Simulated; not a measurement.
Structures of Cs3V: which is lowest?

Plane-wave DFT with scalar-relativistic PAW potentials, cutoff 420 eV, Γ-centred meshes chosen by cell and gap, Gaussian smearing with energies taken to zero width. Every cell was relaxed (cell and atoms) in a run of its own, within the symmetry of its start. Functional: PBE.

Relaxed structures (starts from databases or built by putting these elements on another compound's sites):
A. Fm-3m, 4 atoms in the computed cell, a = 10.156 Å; sites (symmetry × multiplicity) Cs -43m × 8 + m-3m × 4, V m-3m × 4; start: built
B. Pm-3m, 4 atoms in the computed cell, a = 6.460 Å; sites (symmetry × multiplicity) Cs 4/mm.m × 3, V m-3m × 1; start: built

**Question.** Rank them by energy. Could pressure change the order?

**Answer.**
| structure | group | E − E(lowest) (meV/atom) | V (Å³/atom) | gap on mesh (eV) |
| --- | --- | --- | --- | --- |
| A | Fm-3m | 0.0 | 65.46 | 0.00 |
| B | Pm-3m | 11.8 | 67.41 | 0.00 |

A is lowest, 12 meV/atom under B. The lowest is also the densest of these, so pressure wouldn't bring one of the others in at first order. Other structures may lie lower than all of these, and vibrations aren't counted.

Spin-orbit coupling is left out, which matters for the bands of heavy elements. Magnetic cells started from one order each; another order can shift an energy by tens of meV per atom.

Run times: of two timed runs behind this (PBE cell relaxation; inputs of 4 atoms), the shorter needed 64 s of wall time and the longer 1.7 min, on one thread of Intel Xeon Platinum 8488C (Sapphire Rapids). Launch command: `dft run input.yaml --threads 1 --pin off --max-ram 2560MiB --backend cpu --events-out ev --progress --plain --runs-dir out`. The hosts were shared, and the program was a development build.
